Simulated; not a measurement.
A generator proposed this cell of Hf2H.

```
Hf H
1.0
    -1.96598    1.96598    2.98074
     1.96598   -1.96598    2.98074
     1.96598    1.96598   -2.98074
Hf H
2 1
Direct
  0.25000 0.75000 0.50000
  0.75000 0.25000 0.50000
  0.00000 0.00000 0.00000
```

Method: DFT PBE, scalar-relativistic, plane waves, PAW. Settings: cutoff 420 eV, Γ-centred mesh 6×6×6 on the computed 3-atom cell, Gaussian smearing of 0.10 eV; no spin polarisation.

The zero of energy is the elements' standard structures at the same level (H₂ as a molecule); no fitted shifts are applied.

Task: How far from equilibrium is it?

Result: The pressure is 7.9 GPa (the mean over three directions, positive in compression), the largest force is 0.00 eV/Å (symmetry fixes the atoms), and the energy is +0.66 eV/atom against the elements. The shortest distance is 2.47 Å.

Task: Is it a good guess?

Result: A fair one: relaxing gains under 0.1 eV/atom (the start's value is from the coarse mesh, so the gain is rough) in 9 ionic steps and ends at +0.59 eV/atom on the finer mesh. The symmetry goes from I4/mmm (No. 139) to Fm-3m (No. 225). The end has the anti-fluorite type. The volume per atom grows by 7.0 %, from 15.4 to 16.4 Å³. The shortest distance goes from 2.47 Å (Hf–H) to 2.52 Å (Hf–H). Conventional cell: a = 5.821 Å. Hf has 4 H at 2.52 Å and 6 Hf at 2.91 Å; H has 8 Hf at 2.52 Å.

The last run used a 14×14×14 mesh for its 3-atom cell and Gaussian smearing of 0.10 eV. Spin–orbit coupling, which can matter for Hf, is left out. The cell is a metal run without spin; a magnetic state may lie lower. With hydrogen, zero-point motion can shift formation energies by some tens of meV/atom. The relaxation can't lower the symmetry of the start, and the grade says only how near the guess is to its own end. Symmetry constrained the relaxation, so the result can be a saddle point. Another cell of Hf2H relaxed alike, in P-3m1, lies 0.68 eV/atom lower, so this cell isn't the stable form at this level.

Wall times with 3 atoms in the input, where recorded: PBE single point, 2.9 s; PBE cell relaxation (3 runs), 14 s to 1.9 min each. They ran on one thread of Arm Neoverse V1. Launch command: `dft run input.yaml --threads 1 --pin off --max-ram 2560MiB --backend cpu --events-out ev --progress --plain --runs-dir out`. This isn't a like-for-like benchmark. The hosts were shared, and the program was a development build.
